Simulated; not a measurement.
OsBr4: reading a single point

```xyz
5
Lattice="4.1954 4.4055 0.0000 4.1954 -4.4055 0.0000 0.0000 0.0000 -3.7674" Properties=species:S:1:pos:R:3 pbc="T T T"
Br    4.1954   -2.7367   -1.8837
Br    4.1954    2.7367   -1.8837
Os    0.0000    0.0000    0.0000
Br    2.3931    0.0000    0.0000
Br    5.9978    0.0000    0.0000
```

Single point with PBE, no spin polarisation. Cutoff 420 eV, PAW datasets, 6×6×9 Γ-centred k mesh, fermi-dirac filling (width 0.0484 eV).

Formation energy: -0.07 eV an atom against the elements' usual phases (free molecules for gases, crystals otherwise, with no correction for O₂ or N₂), so it is bound against them; other compounds may still compete. Relaxing would lower it.
Forces: The largest is on Br4 (and as large on other atoms): 0.54 eV/Å, components (0.54, 0.00, 0.00). It makes 180° with the line to a nearest neighbour, Os3 at 2.39 Å, pointing away from it.
Charges: Bader charges in e: Os +0.92, Br -0.26 to -0.20. In the mean Os gives up most and Br takes most.
Electronic structure: It is a metal, with about 7.1 states/eV a cell as the mean within 0.25 eV of the Fermi level, mostly Os d (55 %) and Br p (44 %).

Origin: a known structure type with other elements, at an estimated volume, so it need not be a known compound. Caveats: many states at the Fermi level without spin polarisation, so a magnetic state may lie lower.

The run behind this (5 atoms in its input) needed 65 s on one thread (processor not recorded). The program was a development build.
